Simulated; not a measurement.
# RaI2 (CdI2 type): other levels of theory at one geometry

An exercise on one series of results from a longer session: the logs are not shown, and one member is left open.

Computed with an electronic-structure code (DFT at several levels, plane waves, PAW, unless a step's input says otherwise).

13 further runs of the same task are left out: 4 that didn't finish, 9 set aside as unsound or not needed.

### The starting structure

Symmetry: P-3m1, No. 164, trigonal system. The conventional cell has a = 5.364 Å, b = 5.364 Å, c = 9.710 Å, α = 90.00°, β = 90.00°, γ = 120.00°. Ra (site symmetry -3m) is surrounded by 6 I at 3.57 Å. I (site symmetry 3m) is surrounded by 3 Ra at 3.57 Å.

Coordinates:

```
Ra I
1.0
     5.36426    0.00000    0.00000
    -2.68213    4.64558    0.00000
     0.00000    0.00000    9.71033
Ra I
1 2
Cartesian
  0.0000 0.0000 0.0000
  0.0000 3.0971 1.7697
  2.6821 1.5485 7.9407
```

This cell comes from an earlier session at PBE: 80.661 Å³/atom at 0.01 GPa, on a 6×6×4 mesh, gap on the mesh 4.10 eV.

Levels to run: PBE+SOC; r²SCAN; PBEsol; LDA. Hardware: 2 threads of Arm Neoverse N1, shared host.

The first run:

Input file input.yaml:

```yaml
crystal:
  lattice:
    - [5.3642567631, 1.0e-10, 0.0]
    - [-2.6821283816, 4.6455826292, 0.0]
    - [0.0, 0.0, 9.7103267888]
  atoms:
    - { symbol: Ra, position: [0.0, 0.0, 0.0] }
    - { symbol: I, position: [0.3333333333, 0.6666666667, 0.1822446422] }
    - { symbol: I, position: [0.6666666667, 0.3333333333, 0.8177553578] }
basis:
  ecutwfc: 600
  ecutrho_ratio: 5
kpoints:
  mp_grid: { grid: [6, 6, 4] }
hamiltonian:
  xc: pbe
scf:
  occupations: { method: gaussian, width: 0.05 }
output:
  forces: true
  stress: true
  eigenvalues: true
  populations: true
  dos: { projected: true, de: 0.02 }
  write_density: true
  write_potential: true
  elf: true
  volumetric_format: npy
magnetization:
  noncollinear: true
  spin_orbit: true
```

On the command line:

```sh
dft run input.yaml --threads 2 --pin off --max-ram 3072MiB --backend cpu --events-out ev --progress --plain --runs-dir out
```

Among the steps run: PBE+SOC; r²SCAN; PBEsol; LDA.

One table of the session follows, with a row left open; its other results are not shown here.

| level | gap on the mesh (eV) | pressure (GPa) |
| --- | --- | --- |
| PBE | 4.10 | 0.0 |
| LDA | ? | ? |
| PBEsol | 4.05 | -0.6 |
| PBE+SOC | 3.86 | 0.0 |
| r²SCAN | 4.80 | 0.0 |

**Question.** Estimate the row for LDA.

**Answer.** gap on the mesh (eV): 3.85; pressure (GPa): -1.0. In the column «gap on the mesh (eV)» it is the lowest.

The pressure runs from -1.0 GPa (LDA) to 0.0 GPa (PBE); a negative pressure means that level wants a smaller cell, a positive one a larger cell. The gap is widest with r²SCAN (4.80 eV) and narrowest with LDA (3.85 eV). Total energies of different levels have different zeros and can't be compared.

To keep in mind: Warnings in the runs' records: xc potential rough in thin density.
